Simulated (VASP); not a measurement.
# Settings for GaN: Bader charges

GaN, F-43m (no. 216), 2 atoms in the cell. R2SCAN, Bader analysis of the density; PAW potentials Ga_d, N (PBE set). VASP 6.6.1.

Wanted: Bader charges within 0.02 e; Bader volumes within 2 %.

Bader charges: positive where electrons are lost; found after the run by Yu and Trinkle's weights, with regions from AECCAR0 + AECCAR2 (from CHGCAR where LAECHG is off, as in the naive input) and electrons from CHGCAR.

POSCAR:
```
GaN
1.0
    0.0000000000      2.2535006075      2.2535006075
    2.2535006075      0.0000000000      2.2535006075
    2.2535006075      2.2535006075      0.0000000000
Ga N
1 1
Direct
    0.0000000000      0.0000000000      0.0000000000
    0.2500000000      0.2500000000      0.2500000000
```

The series start from Fine FFT grid: 50 × 50 × 50; Cutoff ENCUT (eV): 500; k mesh: 8 × 8 × 8; PREC: Accurate. Each series keeps the choices made before it, and each single choice may use up half of a tolerance.

## Fine FFT grid

| Fine FFT grid | Bader charges, largest deviation (e) | Bader volumes, largest deviation against the largest value | SCF iterations | Time (s) |
|---|---|---|---|---|
| 28 × 28 × 28 | 0.026 | 0.89 % | 21 | 24 |
| 36 × 36 × 36 | 0.016 | 0.56 % | 21 | 25 |
| 50 × 50 × 50 | 0.008 | 0.3 % | 21 | 28 |
| 72 × 72 × 72 | 0.003 | 0.11 % | 21 | 36 |
| 100 × 100 × 100 (reference) | 0.000 | 0 % | 21 | 60 |

Chosen: 50 × 50 × 50, the loosest value from which every tighter one stays within half of the tolerance.

## Cutoff ENCUT (eV)

| Cutoff ENCUT (eV) | Bader charges, largest deviation (e) | Bader volumes, largest deviation against the largest value | SCF iterations | Time (s) |
|---|---|---|---|---|
| 300 | 0.040 | 0.33 % | 22 | 26 |
| 400 | 0.005 | 0.33 % | 21 | 32 |
| 500 | 0.000 | 0.089 % | 21 | 28 |
| 700 (reference) | 0.000 | 0 % | 21 | 53 |

Chosen: 400.

## k mesh

| k mesh | Bader charges, largest deviation (e) | Bader volumes, largest deviation against the largest value | SCF iterations | Time (s) |
|---|---|---|---|---|
| 4 × 4 × 4 | 0.012 | 0.3 % | 23 | 19 |
| 6 × 6 × 6 | 0.001 | 0.03 % | 21 | 22 |
| 8 × 8 × 8 | 0.000 | 0.0075 % | 21 | 32 |
| 11 × 11 × 11 (reference) | 0.000 | 0 % | 21 | 41 |

Chosen: 6 × 6 × 6.

## PREC

| PREC | Bader charges, largest deviation (e) | Bader volumes, largest deviation against the largest value | SCF iterations | Time (s) |
|---|---|---|---|---|
| Accurate | 0.000 | 0 % | 21 | 22 |
| Normal | 0.000 | 0.022 % | 23 | 16 |

Chosen: Accurate; no other choice that stays within half of the tolerance saves 30 % of the time.

## All choices together

| Input | Bader charges, largest deviation (e) | Bader volumes, largest deviation against the largest value | Time (s) |
|---|---|---|---|
| pseudo valence density as the reference, default grid (naive) | 0.037 | 0.57 % | 22 |
| chosen settings | 0.012 | 0.62 % | 22 |
| reference settings throughout | 0.000 | 0 % | 118 |

The tolerance is met.

Values of the reference run: Bader charges: 1.613, -1.613 e; Bader volumes: 9.403, 13.48 Å³.

## The input

INCAR:
```
PREC     = Accurate       # precision mode
ENCUT    = 400            # plane-wave cutoff, eV
EDIFF    = 1E-6           # SCF threshold, eV
ISMEAR   = 0              # smearing method
SIGMA    = 0.02           # smearing width, eV
LASPH    = True           # aspherical terms in the spheres
LREAL    = False          # projectors in reciprocal space
ALGO     = Normal         # electronic algorithm
NELM     = 120            # most SCF steps
LWAVE    = False          # write WAVECAR
LCHARG   = True           # write CHGCAR
NBANDS   = 16             # bands
KPAR     = 2            
METAGGA  = R2SCAN         # meta-GGA
LMIXTAU  = True         
LAECHG   = True         
LORBIT   = 11             # projections on sites
NGXF     = 50           
NGYF     = 50           
NGZF     = 50            
```

KPOINTS:
```
Automatic mesh
0
Gamma
  6 6 6
  0 0 0
```

Commands:
```
cat potpaw_PBE.64/Ga_d/POTCAR potpaw_PBE.64/N/POTCAR > POTCAR
mpirun -np 2 vasp_std > vasp.out
# then, outside VASP: Bader regions from AECCAR0 + AECCAR2, electrons from CHGCAR
```

Limits: the charges usually drift with the spacing of the fine grid, so the finest grid run can still be off by some thousandths to hundredths of an electron.

The chosen input took VASP 6.6.1 22 s on 2 cores (Intel Xeon Platinum 8259CL @ 2.50GHz (Skylake/Cascade Lake)), a shared host.

## An input that fails: density file switched off

It ends without the result that was asked for.

Changes against the starting input:
```
- LCHARG = True
+ LCHARG = False
```
